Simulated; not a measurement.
ZrRu: zone-centre modes

All numbers below come from an electronic-structure code, DFT PBE, scalar-relativistic, plane waves, PAW. Plane waves to 420 eV; Γ-centred k mesh 20×20×20; Fermi-Dirac smearing of 0.15 eV. No spin polarisation. Phonons by linear response, acoustic sum rule imposed.

Equilibrium structure at this level:
```
CELL_PARAMETERS angstrom
3.27052 0.00000 0.00000
0.00000 3.27052 0.00000
0.00000 0.00000 3.27052
ATOMIC_POSITIONS crystal
Zr 0.50000 0.50000 0.50000
Ru 0.00000 0.00000 0.00000
```

The cell was relaxed from a distorted copy of a database structure. In a metal, frequencies depend on the k mesh and the smearing, soft modes most.

Optical modes at Γ:
```json
{"frequency (cm⁻¹)": "179", "degeneracy": "3"}
```

All 3 optical modes at Γ are real: no displacement of atoms at fixed cell lowers the energy to second order. Strains and modes at other wave vectors aren't tested by this run.

Time and hardware: the PBE phonon run behind this took 3.8 min of wall time on one thread of Arm Neoverse N1, with a peak memory of 1.6 GiB. The host was shared, so the time is rough. The program was a development build.
